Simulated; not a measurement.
A free-standing Janus 1T monolayer of GeFBr was relaxed with 5 functionals in a plane-wave code, cell and atoms free, the symmetry of the start kept (meshes: PBE 12×12×1, r2SCAN 12×12×1, PBEsol 12×12×1, LDA 12×12×1, HSE06 6×6×1). All values are calculated for a non-magnetic cell, which may be hypothetical.

The HSE06 result:
```xyz
3
Lattice="3.7793 0.0000 0.0000 -1.8896 3.2730 0.0000 0.0000 0.0000 28.6245" Properties=species:S:1:pos:R:3 pbc="T T F"
Ge    0.0000    0.0000    9.3275
F     0.0000    2.1820   10.0763
Br    1.8896    1.0910    7.5962
```
Two periodic directions, a and b.

The sheet's in-plane cell has a = 3.779 Å, b = 3.779 Å (γ = 120.0°), and its outermost atoms lie 2.48 Å apart along the normal. Ge is surrounded by 3 F at 2.31 Å and 3 Br at 2.79 Å; F is surrounded by 3 Ge at 2.31 Å; Br is surrounded by 3 Ge at 2.79 Å.

(1) What lattice does PBE give?

(2) How does the cell change with LDA?

(3) Held at the r2SCAN cell, what mean stress do LDA and PBE find, and does its sign point to their own minimum?

Results:

(1) a = 3.793 Å; the area differs by +0.7 % from HSE06's. Around Ge lie 3 F at 2.33 Å and 3 Br at 2.81 Å; around F lie 3 Ge at 2.33 Å; around Br lie 3 Ge at 2.81 Å.

(2) a = 3.671 Å; the area differs by -5.7 % from HSE06's. Ge is surrounded by 3 F at 2.25 Å and 3 Br at 2.74 Å; F is surrounded by 3 Ge at 2.25 Å; Br is surrounded by 3 Ge at 2.74 Å.

(3) Yes. LDA -1.92 N/m, and its relaxed area is -5.3 % from r2SCAN's; PBE +0.79 N/m, and its relaxed area is +1.1 % from r2SCAN's. Compression counts positive, so a positive stress asks for a larger cell.

Wall time of the runs with 3 atoms in the input: LDA single point, 2.5 s; PBE band structure, 3.6 s; PBEsol relaxation, 11 s; LDA relaxation, 14 s; PBE relaxation, 24 s; r2SCAN relaxation, 27 s; HSE06 relaxation, 2.4 min. They ran on 4 threads of Intel Xeon 6975P-C (Granite Rapids). This isn't a like-for-like benchmark. The hosts were shared with other jobs. The program was a development build.
